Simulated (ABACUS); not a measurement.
Here is an ABACUS 3.10.1 calculation.

File INPUT:

```
INPUT_PARAMETERS
suffix              TiP
calculation         scf
basis_type          pw
pseudo_dir          ./
symmetry            1
dft_functional      scan
ecutwfc             84
pseudo_rcut         7
nspin               1
nbands              19
ks_solver           dav
smearing_method     fd
smearing_sigma      0.00367493
scf_thr             1e-08
scf_nmax            100
mixing_type         broyden
mixing_beta         0.7
cal_force           1
cal_stress          1
mixing_tau          1
out_chg             1
kpar                4
```

File STRU:

```
ATOMIC_SPECIES
Ti 47.8670 Ti_ONCV_PBE-1.2.upf
P 30.9738 P_ONCV_PBE-1.2.upf

LATTICE_CONSTANT
7.4169235160

LATTICE_VECTORS
0.0000000000 0.7071067812 0.7071067812
0.7071067812 0.0000000000 0.7071067812
0.7071067812 0.7071067812 0.0000000000

ATOMIC_POSITIONS
Cartesian

Ti
0.0
1
0.7071067812 0.7071067812 0.7071067812 1 1 1

P
0.0
1
0.3535533906 0.3535533906 0.3535533906 1 1 1
```

Contents of KPT:

```
K_POINTS
0
Gamma
6 6 6 0 0 0
```

Potentials or basis: SG15 ONCV 1.2 PBE, plane waves.

The run is started by

```console
$ OMP_NUM_THREADS=1 mpirun -np 4 abacus > log
```

**Question.** Estimate the pressure.

**Answer.** -1.3 GPa.

**Question.** Estimate the band gap on the k mesh.

**Answer.** None (metal or under the smearing width).

Caveat: the potentials were made for another functional, which shifts forces and pressure.

A run of the SCAN band structure behind this (2 atoms in its input) took 47 s on 4 MPI ranks of AMD EPYC 7571. The host was shared with other jobs, which can slow a run.
